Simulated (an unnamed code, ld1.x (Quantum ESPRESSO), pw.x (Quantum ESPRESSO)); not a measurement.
Equation-of-state test of one ultrasoft potential (As)

As (Z = 33), ultrasoft, made with ld1.x (Quantum ESPRESSO) 7.5 (PBE, scalar-relativistic). Core [Ar] 3d10, reference 4s2 4p3. Waves: 4s (bound): rcut 1.65, rcutus 1.75 bohr; 4s channel at 0.45 Ry: rcut 1.65, rcutus 1.75 bohr; 4p (bound): rcut 1.30, rcutus 1.80 bohr; 4p channel at 4.85 Ry: rcut 1.30, rcutus 1.80 bohr; 4d channel at 0.05 Ry: rcut 1.80, rcutus 1.95 bohr; 4d channel at 1.65 Ry: rcut 1.80, rcutus 1.95 bohr. Local part: all-electron potential smoothed inside 1.80 bohr (lloc = -1). Core correction: Bessel-smoothed model core inside 1.05 bohr. Augmentation charge: built from norm-conserving waves at rcut, not smoothed further.

Atomic tests: cutoffs needed: 10 Ry and 15 Ry (the cutoffs (Ry, on a coarse ladder) from which the occupation-weighted sum of valence levels, in a spherical-Bessel basis at the reference potential, stays within 10 and 1 mRy of its value at 400 Ry); ghost test: no extra level below or beside the all-electron valence levels (s, p, d, f tested) (spherical-Bessel basis up to 400 Ry, 20 bohr box); largest excitation error: -121 meV (all-electron minus pseudo) for 4s2 4p0, out of 7 test configurations.

Crystal test: diamond As in pw.x 7.5, no spin, 8³ k-points, Fermi–Dirac smearing 0.01 Ry, cutoffs 40/600 Ry. The lattice is a test structure that the element need not adopt, and mesh and smearing are coarse.

pw.x input:

```
&control
  calculation='scf', prefix='x', pseudo_dir='./', outdir='./tmp', tstress=.true., disk_io='none'
/
&system
  ibrav=0, nat=2, ntyp=1, ecutwfc=40, ecutrho=600, nbnd=12,
  occupations='smearing', smearing='fd', degauss=0.01
/
&electrons
  conv_thr=1e-09, mixing_beta=0.4, electron_maxstep=70
/
ATOMIC_SPECIES
As 1.0 As.UPF
CELL_PARAMETERS angstrom
  0.00000000 3.05965764 3.05965764
  3.05965764 0.00000000 3.05965764
  3.05965764 3.05965764 0.00000000
ATOMIC_POSITIONS crystal
As 0.0000 0.0000 0.0000
As 0.2500 0.2500 0.2500
K_POINTS automatic
8 8 8 0 0 0
```

```bash
pw.x < As.scf.in > As.scf.out
```

Q: How does the run end?

A: It converges; the pressure is -0.00 GPa against 0.02 GPa from all-electron LAPW. The logarithmic derivative shows an extra or strongly shifted pseudo pole above the reference energy (d near 1.64 Ry). The log shows:

```
     number of electrons       =        10.00
     number of Kohn-Sham states=           12
     kinetic-energy cutoff     =      40.0000  Ry
     charge density cutoff     =     600.0000  Ry
     scf convergence threshold =      1.0E-09
     Exchange-correlation= PBE
     number of k points=    29  Fermi-Dirac smearing, width (Ry)=  0.0100
     iteration #  1     ecut=    40.00 Ry     beta= 0.40
     total energy              =     -97.53804220 Ry
     estimated scf accuracy    <       0.01133386 Ry
     iteration #  2     ecut=    40.00 Ry     beta= 0.40
     total energy              =     -97.53766497 Ry
     estimated scf accuracy    <       0.00329624 Ry
     iteration #  3     ecut=    40.00 Ry     beta= 0.40
     total energy              =     -97.53781781 Ry
     estimated scf accuracy    <       0.00004694 Ry
     iteration #  4     ecut=    40.00 Ry     beta= 0.40
     total energy              =     -97.53787153 Ry
     estimated scf accuracy    <       0.00000018 Ry
     iteration #  5     ecut=    40.00 Ry     beta= 0.40
     total energy              =     -97.53787281 Ry
     estimated scf accuracy    <       0.00000003 Ry
     iteration #  6     ecut=    40.00 Ry     beta= 0.40
     total energy              =     -97.53787282 Ry
     estimated scf accuracy    <          1.3E-09 Ry
     iteration #  7     ecut=    40.00 Ry     beta= 0.40
     the Fermi energy is     4.5700 ev
!    total energy              =     -97.53787282 Ry
     estimated scf accuracy    <          5.8E-11 Ry
     smearing contrib. (-TS)   =      -0.00602807 Ry
     The total energy is F=E-TS. E is the sum of the following terms:
     one-electron contribution =       2.71975795 Ry
     hartree contribution      =       2.74559720 Ry
     xc contribution           =     -79.70561715 Ry
     ewald contribution        =     -23.29158275 Ry
     convergence has been achieved in   7 iterations
          total   stress  (Ry/bohr**3)                   (kbar)     P=       -0.03
     Message from routine punch:
     Nothing written, as per user request (disk_io='none')
```

Timing: one of the runs behind this took 1.7 s of wall time on one thread of Arm Neoverse V1. The machine was shared with other jobs.
